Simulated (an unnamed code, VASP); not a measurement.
# Cross-check of C (twisted graphene bilayer, 27.80 deg) between VASP and the unnamed code, part 2 of 2

Aim: how closely do two programs agree when they are given the same cell, functional and k mesh? Of the first pair: The structure shown is the start of the unnamed-code relaxation below; VASP solves that cell, so the two are compared at the walk's first step.

VASP 6.6.1 and the unnamed code.

So far. Step 4 (Comparison): The largest component of a force difference here is 7 meV/Å. Where the cell holds vacuum, a pressure given here is an average over it and none of the material. Step 5 (unnamed code: relaxation, PBE with D4): This is the run of step 2 again, met here at its other cell.

## (6) VASP: single point, PBE with D4, relaxed atoms in a fixed cell, pair 2

Level of this step: PBE with D4; plane waves and PAW (C) (VASP).

The same cell, functional, mesh and smearing now go to VASP, with its own data sets.

Contents of INCAR:

```
SYSTEM = C
PREC = Accurate
ENCUT = 520
EDIFF = 1E-06
NELM = 120
ISMEAR = -1
SIGMA = 0.025
LREAL = Auto
ALGO = Normal
GGA = PE
IVDW = 13
NBANDS = 144
LORBIT = 11
LWAVE = .FALSE.
LCHARG = .FALSE.
ISIF = 2
LASPH = .TRUE.
GGA_COMPAT = .FALSE.
KPAR = 2
```

Contents of POSCAR:

```
C
1.0
    8.8697030000      0.0000000000      0.0000000000
   -4.4348510000      7.6813880000      0.0000000000
    0.0000000000      0.0000000000     17.4300000000
C
52
Direct
    0.1282100000      0.1794900000      0.4024600000
    0.1794900000      0.0512800000      0.4024600000
    0.2051300000      0.4871800000      0.4024700000
    0.2564100000      0.3589700000      0.4024900000
    0.2820500000      0.7948700000      0.4024700000
    0.3333333333      0.6666666667      0.4024400000
    0.3589700000      0.1025600000      0.4024900000
    0.4102600000      0.9743600000      0.4024600000
    0.4359000000      0.4102600000      0.4024600000
    0.4871800000      0.2820500000      0.4024700000
    0.5128200000      0.7179500000      0.4024700000
    0.5641000000      0.5897400000      0.4024600000
    0.5897400000      0.0256400000      0.4024600000
    0.6410300000      0.8974400000      0.4024900000
    0.6666666667      0.3333333333      0.4024400000
    0.7179500000      0.2051300000      0.4024700000
    0.7435900000      0.6410300000      0.4024900000
    0.7948700000      0.5128200000      0.4024700000
    0.8205100000      0.9487200000      0.4024600000
    0.8717900000      0.8205100000      0.4024600000
    0.8974400000      0.2564100000      0.4024900000
    0.9487200000      0.1282100000      0.4024600000
    0.9743600000      0.5641000000      0.4024600000
    0.0256400000      0.4359000000      0.4024600000
    0.0512800000      0.8717900000      0.4024600000
    0.1025600000      0.7435900000      0.4024900000
    0.7435900000      0.1025600000      0.5975100000
    0.7948700000      0.2820500000      0.5975300000
    0.6666666667      0.3333333333      0.5975600000
    0.7179500000      0.5128200000      0.5975300000
    0.4359000000      0.0256400000      0.5975400000
    0.4871800000      0.2051300000      0.5975300000
    0.5897400000      0.5641000000      0.5975400000
    0.6410300000      0.7435900000      0.5975100000
    0.3589700000      0.2564100000      0.5975100000
    0.4102600000      0.4359000000      0.5975400000
    0.1282100000      0.9487200000      0.5975400000
    0.1794900000      0.1282100000      0.5975400000
    0.5128200000      0.7948700000      0.5975300000
    0.5641000000      0.9743600000      0.5975400000
    0.2820500000      0.4871800000      0.5975300000
    0.3333333333      0.6666666667      0.5975600000
    0.0512800000      0.1794900000      0.5975400000
    0.1025600000      0.3589700000      0.5975100000
    0.8205100000      0.8717900000      0.5975400000
    0.8717900000      0.0512800000      0.5975400000
    0.2051300000      0.7179500000      0.5975300000
    0.2564100000      0.8974400000      0.5975100000
    0.9743600000      0.4102600000      0.5975400000
    0.0256400000      0.5897400000      0.5975400000
    0.8974400000      0.6410300000      0.5975100000
    0.9487200000      0.8205100000      0.5975400000
```

Contents of KPOINTS:

```
Automatic mesh
0
Gamma
3 3 1
0 0 0
```

PAW data sets: C (PBE family, release 64).

Run with:

```sh
> mpirun -np 8 vasp_std
```

Log:

```text
[banner, memory and clock lines left out]
running    8 mpi-ranks, on    1 nodes
[...]
[... a notice as in an earlier step ...]

 LDA part: xc-table for (Slater+PW92), standard interpolation
 POSCAR, INCAR and KPOINTS ok, starting setup
[...]
entering main loop
       N       E                     dE             d eps       ncg     rms          rms(c)
DAV:   1     0.163764713618E+04    0.16376E+04   -0.89555E+04   896   0.119E+03
DAV:   2    -0.266663324316E+03   -0.19043E+04   -0.18072E+04  1240   0.293E+02
DAV:   3    -0.504272567180E+03   -0.23761E+03   -0.23578E+03  1056   0.104E+02
DAV:   4    -0.511561953107E+03   -0.72894E+01   -0.72648E+01  1112   0.216E+01
[...]
DAV:  20    -0.479117799166E+03   -0.33672E-05   -0.11098E-07   608   0.590E-04    0.698E-05
DAV:  21    -0.479117800265E+03   -0.10997E-05   -0.34451E-08   600   0.340E-04    0.448E-05
DAV:  22    -0.479117800459E+03   -0.19404E-06   -0.53639E-09   616   0.192E-04
   1 F= -.48638123E+03 E0= -.48636583E+03  d E =-.308065E-01
```

From OUTCAR (step 6):

```text
  Edisp (eV):   -7.26343

  Total       3.78923     3.78923    -0.16351     0.00000     0.00000     0.00000
  in kB       5.11229     5.11229    -0.22060     0.00000     0.00000     0.00000
  external pressure =        3.33 kB  Pullay stress =        0.00 kB

 POSITION                                       TOTAL-FORCE (eV/Angst)
 -----------------------------------------------------------------------------------
      0.34117      1.37873      7.01488         0.002749      0.016493     -0.003667
      1.36460      0.39390      7.01488         0.015658      0.005866     -0.003667
     -0.34113      3.74222      7.01505        -0.020481      0.005874     -0.007133
      0.68230      2.75739      7.01540        -0.000164     -0.015323      0.002757
     -1.02343      6.10570      7.01505         0.015327      0.014800     -0.007133
      0.00000      5.12093      7.01453        -0.000000     -0.000000     -0.005012
      2.72912      0.78780      7.01540        -0.013352     -0.007519      0.002757
     -0.68226      7.48444      7.01488        -0.004427     -0.012906     -0.004677
      2.04686      3.15137      7.01488         0.008964     -0.010287     -0.004677
      3.07029      2.16654      7.01505        -0.005153      0.020674     -0.007133
      1.36456      5.51485      7.01505         0.005153     -0.020674     -0.007133
      2.38799      4.53002      7.01488        -0.008964      0.010287     -0.004677
      5.11711      0.19695      7.01488         0.004427      0.012906     -0.004677
      1.70573      6.89358      7.01540         0.013352      0.007519      0.002757
[...]
-----------------------------------------------------------------------------------
    total drift:                               -0.000000      0.000000      0.000000

  FREE ENERGIE OF THE ION-ELECTRON SYSTEM (eV)
  ---------------------------------------------------
  free  energy   TOTEN  =      -486.3812316231 eV

  energy  without entropy=     -486.3504251177  energy(sigma->0) =     -486.36582837

[... 1 part as in an earlier step ...]

[... 2 further parts left out ...]
[key lines of the parts left out:]
E-fermi :  -0.8134
```

## (7) Comparison

The largest component of a force difference here is 6 meV/Å. Where the cell holds vacuum, a pressure given here is an average over it and none of the material.

## (8) the unnamed code: single point, PBE with D4, pair 3

A single point takes one fixed geometry, so differences don't come from the geometry; what else differs is listed under the comparison.

The cell is taken from a series of runs on this material, whose earlier steps may have relaxed, scaled, displaced or heated it; both programs get it as it stands.

Contents of input.yaml:

```yaml
crystal:
  lattice:
    - [8.8697, 0.0, 0.0]
    - [-4.43485, 7.68139, 0.0]
    - [0.0, 0.0, 17.43]
  atoms:
    - { symbol: C, position: [0.12821, 0.17949, 0.40246] }
    - { symbol: C, position: [0.17949, 0.05128, 0.40246] }
    - { symbol: C, position: [0.20513, 0.48718, 0.40247] }
    - { symbol: C, position: [0.25641, 0.35897, 0.40249] }
    - { symbol: C, position: [0.28205, 0.79487, 0.40247] }
    - { symbol: C, position: [0.33333, 0.66667, 0.40244] }
    - { symbol: C, position: [0.35897, 0.10256, 0.40249] }
    - { symbol: C, position: [0.41026, 0.97436, 0.40246] }
    - { symbol: C, position: [0.4359, 0.41026, 0.40246] }
    - { symbol: C, position: [0.48718, 0.28205, 0.40247] }
    - { symbol: C, position: [0.51282, 0.71795, 0.40247] }
    - { symbol: C, position: [0.5641, 0.58974, 0.40246] }
    - { symbol: C, position: [0.58974, 0.02564, 0.40246] }
    - { symbol: C, position: [0.64103, 0.89744, 0.40249] }
    - { symbol: C, position: [0.66667, 0.33333, 0.40244] }
    - { symbol: C, position: [0.71795, 0.20513, 0.40247] }
    - { symbol: C, position: [0.74359, 0.64103, 0.40249] }
    - { symbol: C, position: [0.79487, 0.51282, 0.40247] }
    - { symbol: C, position: [0.82051, 0.94872, 0.40246] }
    - { symbol: C, position: [0.87179, 0.82051, 0.40246] }
    - { symbol: C, position: [0.89744, 0.25641, 0.40249] }
    - { symbol: C, position: [0.94872, 0.12821, 0.40246] }
    - { symbol: C, position: [0.97436, 0.5641, 0.40246] }
    - { symbol: C, position: [0.02564, 0.4359, 0.40246] }
    - { symbol: C, position: [0.05128, 0.87179, 0.40246] }
    - { symbol: C, position: [0.10256, 0.74359, 0.40249] }
    - { symbol: C, position: [0.74359, 0.10256, 0.5803] }
    - { symbol: C, position: [0.79487, 0.28205, 0.58032] }
    - { symbol: C, position: [0.66667, 0.33333, 0.58035] }
    - { symbol: C, position: [0.71795, 0.51282, 0.58032] }
    - { symbol: C, position: [0.4359, 0.02564, 0.58033] }
    - { symbol: C, position: [0.48718, 0.20513, 0.58032] }
    - { symbol: C, position: [0.58974, 0.5641, 0.58033] }
    - { symbol: C, position: [0.64103, 0.74359, 0.5803] }
    - { symbol: C, position: [0.35897, 0.25641, 0.5803] }
    - { symbol: C, position: [0.41026, 0.4359, 0.58033] }
    - { symbol: C, position: [0.12821, 0.94872, 0.58033] }
    - { symbol: C, position: [0.17949, 0.12821, 0.58033] }
    - { symbol: C, position: [0.51282, 0.79487, 0.58032] }
    - { symbol: C, position: [0.5641, 0.97436, 0.58033] }
    - { symbol: C, position: [0.28205, 0.48718, 0.58032] }
    - { symbol: C, position: [0.33333, 0.66667, 0.58035] }
    - { symbol: C, position: [0.05128, 0.17949, 0.58033] }
    - { symbol: C, position: [0.10256, 0.35897, 0.5803] }
    - { symbol: C, position: [0.82051, 0.87179, 0.58033] }
    - { symbol: C, position: [0.87179, 0.05128, 0.58033] }
    - { symbol: C, position: [0.20513, 0.71795, 0.58032] }
    - { symbol: C, position: [0.25641, 0.89744, 0.5803] }
    - { symbol: C, position: [0.97436, 0.41026, 0.58033] }
    - { symbol: C, position: [0.02564, 0.58974, 0.58033] }
    - { symbol: C, position: [0.89744, 0.64103, 0.5803] }
    - { symbol: C, position: [0.94872, 0.82051, 0.58033] }
kpoints:
  mp_grid: { grid: [3, 3, 1] }
hamiltonian:
  xc: pbe
  dispersion: d4
scf:
  occupations: { method: fermi_dirac, width: 0.025 }
output:
  forces: true
  eigenvalues: true
```

Run with:

```sh
> dft run input.yaml --threads 4 --pin off --max-ram 8192MiB --backend cpu --events-out ev --progress --plain --runs-dir out
```

Log:

```text
[...]
SCF iter   6: F=—  HF=-13055.326703 eV  |F-HF|=—  |Δ(HF+E_count)|=   3.27e-7  Δρ=3.75e-6  dr2=4.86e-7  ethr=2.27e-9  ⟨swp⟩=2.0  Hψ=622  notcnv=0  defer=128
SCF iter   7: F=-13055.326704 eV  HF=-13055.326703 eV  |F-HF|=3.13e-7  |Δ(HF+E_count)|=   7.16e-7  Δρ=1.67e-6  dr2=6.33e-8  ethr=4.81e-11  ⟨swp⟩=28.0  Hψ=4342  notcnv=0
SCF 1 converged in 7 iterations: F = -13055.326704 eV  dr2 = 6.33e-8
[...]
atom   6  C      0.00000000    -0.00000000    -0.11478523
  atom   7  C     -0.04385308    -0.02054123    -0.08246852
  atom   8  C     -0.00531747    -0.03511645    -0.10437226
[...]
atom  49  C     -0.02775300    -0.02216329     0.10437226
  atom  50  C      0.02775300     0.02216329     0.10437226
  atom  51  C     -0.00413731     0.04824850     0.08246852
  atom  52  C      0.01254576    -0.03921892     0.10527466
  max |Σ_I F_I| component: 4.16e-17 eV/Å
--- Band table (eV) ---
[...]
[key lines of the parts left out:]
SCF converged after 7 iterations
Free energy (F): -13055.326704 eV
Fermi energy:    0.012787 eV
```

Run time: 16 s. Hardware: 4 threads of Arm Neoverse V2, shared host; peak memory 2.4 GiB.

## (9) VASP: single point, PBE with D4, pair 3

The same cell, functional, mesh and smearing now go to VASP, with its own data sets.

INCAR is that of step 6.

Contents of POSCAR:

```
C
1.0
    8.8697000000      0.0000000000      0.0000000000
   -4.4348500000      7.6813900000      0.0000000000
    0.0000000000      0.0000000000     17.4300000000
C
52
Direct
    0.1282100000      0.1794900000      0.4024600000
    0.1794900000      0.0512800000      0.4024600000
    0.2051300000      0.4871800000      0.4024700000
    0.2564100000      0.3589700000      0.4024900000
    0.2820500000      0.7948700000      0.4024700000
    0.3333333333      0.6666666667      0.4024400000
    0.3589700000      0.1025600000      0.4024900000
    0.4102600000      0.9743600000      0.4024600000
    0.4359000000      0.4102600000      0.4024600000
    0.4871800000      0.2820500000      0.4024700000
    0.5128200000      0.7179500000      0.4024700000
    0.5641000000      0.5897400000      0.4024600000
    0.5897400000      0.0256400000      0.4024600000
    0.6410300000      0.8974400000      0.4024900000
    0.6666666667      0.3333333333      0.4024400000
    0.7179500000      0.2051300000      0.4024700000
    0.7435900000      0.6410300000      0.4024900000
    0.7948700000      0.5128200000      0.4024700000
    0.8205100000      0.9487200000      0.4024600000
    0.8717900000      0.8205100000      0.4024600000
    0.8974400000      0.2564100000      0.4024900000
    0.9487200000      0.1282100000      0.4024600000
    0.9743600000      0.5641000000      0.4024600000
    0.0256400000      0.4359000000      0.4024600000
    0.0512800000      0.8717900000      0.4024600000
    0.1025600000      0.7435900000      0.4024900000
    0.7435900000      0.1025600000      0.5803000000
    0.7948700000      0.2820500000      0.5803200000
    0.6666666667      0.3333333333      0.5803500000
    0.7179500000      0.5128200000      0.5803200000
    0.4359000000      0.0256400000      0.5803300000
    0.4871800000      0.2051300000      0.5803200000
    0.5897400000      0.5641000000      0.5803300000
    0.6410300000      0.7435900000      0.5803000000
    0.3589700000      0.2564100000      0.5803000000
    0.4102600000      0.4359000000      0.5803300000
    0.1282100000      0.9487200000      0.5803300000
    0.1794900000      0.1282100000      0.5803300000
    0.5128200000      0.7948700000      0.5803200000
    0.5641000000      0.9743600000      0.5803300000
    0.2820500000      0.4871800000      0.5803200000
    0.3333333333      0.6666666667      0.5803500000
    0.0512800000      0.1794900000      0.5803300000
    0.1025600000      0.3589700000      0.5803000000
    0.8205100000      0.8717900000      0.5803300000
    0.8717900000      0.0512800000      0.5803300000
    0.2051300000      0.7179500000      0.5803200000
    0.2564100000      0.8974400000      0.5803000000
    0.9743600000      0.4102600000      0.5803300000
    0.0256400000      0.5897400000      0.5803300000
    0.8974400000      0.6410300000      0.5803000000
    0.9487200000      0.8205100000      0.5803300000
```

KPOINTS is that of step 6.

Run with:

```sh
> mpirun -np 8 vasp_std
```

Log:

```text
[... set-up lines as in an earlier step ...]
 entering main loop
       N       E                     dE             d eps       ncg     rms          rms(c)
DAV:   1     0.166164179195E+04    0.16616E+04   -0.89489E+04   888   0.119E+03
DAV:   2    -0.259185894630E+03   -0.19208E+04   -0.18264E+04  1240   0.295E+02
DAV:   3    -0.502572709401E+03   -0.24339E+03   -0.24141E+03  1032   0.106E+02
DAV:   4    -0.510214194350E+03   -0.76415E+01   -0.76157E+01  1112   0.222E+01
[...]
DAV:  19    -0.478308778035E+03   -0.70734E-05   -0.19735E-07   584   0.989E-04    0.275E-04
DAV:  20    -0.478308780200E+03   -0.21654E-05   -0.53337E-08   600   0.460E-04    0.128E-04
DAV:  21    -0.478308780890E+03   -0.68903E-06   -0.13306E-08   584   0.251E-04
   1 F= -.48605169E+03 E0= -.48603629E+03  d E =-.308064E-01
```

From OUTCAR (step 9):

```text
  Edisp (eV):   -7.74291

  Total       2.44039     2.44039     7.70237     0.00000     0.00000     0.00000
  in kB       3.29248     3.29249    10.39176     0.00000     0.00000     0.00000
  external pressure =        5.66 kB  Pullay stress =        0.00 kB

 POSITION                                       TOTAL-FORCE (eV/Angst)
 -----------------------------------------------------------------------------------
      0.34117      1.37873      7.01488         0.011194      0.045599     -0.105316
      1.36460      0.39390      7.01488         0.045087      0.013105     -0.105316
     -0.34113      3.74222      7.01505        -0.044648      0.016988     -0.102597
      0.68230      2.75739      7.01540        -0.003797     -0.050030     -0.080847
     -1.02343      6.10571      7.01505         0.037036      0.030172     -0.102597
     -0.00000      5.12093      7.01453        -0.000000     -0.000000     -0.109081
      2.72912      0.78780      7.01540        -0.045225     -0.021727     -0.080847
     -0.68226      7.48444      7.01488        -0.007014     -0.034022     -0.103131
      2.04686      3.15137      7.01488         0.025957     -0.023085     -0.103131
      3.07029      2.16654      7.01505        -0.007612      0.047161     -0.102597
      1.36456      5.51485      7.01505         0.007612     -0.047161     -0.102597
      2.38799      4.53002      7.01488        -0.025957      0.023085     -0.103131
      5.11711      0.19695      7.01488         0.007014      0.034022     -0.103131
      1.70573      6.89359      7.01540         0.045225      0.021727     -0.080847
[...]
-----------------------------------------------------------------------------------
    total drift:                               -0.000000      0.000000     -0.000084

  FREE ENERGIE OF THE ION-ELECTRON SYSTEM (eV)
  ---------------------------------------------------
  free  energy   TOTEN  =      -486.0516911351 eV

  energy  without entropy=     -486.0208846939  energy(sigma->0) =     -486.03628791

[... 2 parts as in an earlier step ...]

[... 1 further part left out ...]
[key lines of the parts left out:]
E-fermi :  -0.8778
```

## (10) Differences

Forces on 7 of the 52 atoms, those with the largest forces and the largest differences (eV/Å; atoms numbered as in POSCAR):

```
atom        unnamed x, y, z           VASP x, y, z
  C2   0.040, 0.009, -0.105   0.045, 0.013, -0.105
 C22  -0.028, 0.030, -0.105  -0.034, 0.032, -0.105
 C25  0.028, -0.030, -0.105  0.034, -0.032, -0.105
 C37   0.040, -0.009, 0.105   0.045, -0.013, 0.105
 C38    0.028, 0.030, 0.105    0.034, 0.032, 0.105
 C45  -0.028, -0.030, 0.105  -0.034, -0.032, 0.105
 C46   -0.040, 0.009, 0.105   -0.045, 0.013, 0.105
```

The forces differ by 2.6 meV/Å r.m.s., which is 4.1 % of the r.m.s. force of 0.063 eV/Å (both taken over all components). Where the cell holds vacuum, a pressure given here is an average over it and none of the material.

## (11) Summary of results

```json
{
 "r.m.s. force difference (single point, PBE with D4, start cell, pair 1)": "3.2 meV/Å",
 "r.m.s. force difference (single point, PBE with D4, relaxed atoms in a fixed cell, pair 2)": "2.8 meV/Å",
 "r.m.s. force difference (single point, PBE with D4, pair 3)": "2.6 meV/Å"
}
```

What this shows: The r.m.s. force difference is 3.2 meV/Å (single point, PBE with D4, start cell, pair 1), within the 12 meV/Å picked in this series as the mark of a large difference. 6 further pairs of this series are not shown here. How closely two codes agree says nothing of how well the functional describes the real material.

[Lines on the potential files, build, host, timing and source positions are cut from VASP's logs without a mark.]

[Logs are printed without paths, hosts, clocks, repeated set-up lines and the standing remarks that a program may print on its own settings, such as how far it seeks lower states.]

[Hosts, paths, dates, database ids (printed as entryN), source tags and the programs' standing remarks are cut or masked in the printed files.]

[VASP runs that did not converge can be left out without a line of their own.]
